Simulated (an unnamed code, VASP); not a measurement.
**Fe in VASP and in the unnamed code**

```
CELL_PARAMETERS angstrom
3.66869 0.00000 0.00000
-1.83435 3.17718 0.00000
0.00000 0.00000 4.20682
ATOMIC_POSITIONS crystal
Fe 0.00000 0.00000 0.25000
Fe 0.00000 0.00000 0.75000
Fe 0.33333 0.66667 0.75000
Fe 0.66667 0.33333 0.25000
```

Alike in both runs: functional PBEsol; k mesh 9 × 9 × 2; occupations gaussian, width 0.1 eV; no spin polarisation.

The unnamed code relaxed the structure, and its values are those at the end. VASP's run is a single point on that final structure, the one shown.

```csv
,VASP,unnamed code
version,VASP 6.6.1,unnamed code
potentials or method,"VASP PAW PBE potentials, release 64 (Fe)","scalar-relativistic, plane waves, PAW"
plane-wave cutoff (eV),520,420
valence electrons in the cell,32,64
```

VASP gave:

| Item | Value |
| --- | --- |
| gap on the k mesh at the Fermi level (eV) | none |
| pressure (GPa) | -1.2 |

Q: What did the unnamed code give for the same quantities?

A: gap on the k mesh at the Fermi level (eV): none; pressure (GPa): 0.1.

A gap of «none» marks a metal or a gap that the smearing closes. The functional is the same, so the differences come from potentials, cutoffs and numerics. The two sets of potentials don't hold the same shells in valence.

Caveats: the k mesh is coarse (spacing up to 0.75 Å⁻¹), so the values aren't converged; the PAW data sets were made with another functional, which shifts forces and pressure a little (VASP); the run has no spin polarisation. Spin polarisation is off, so any magnetic state and its effect on volume and gap are missing.
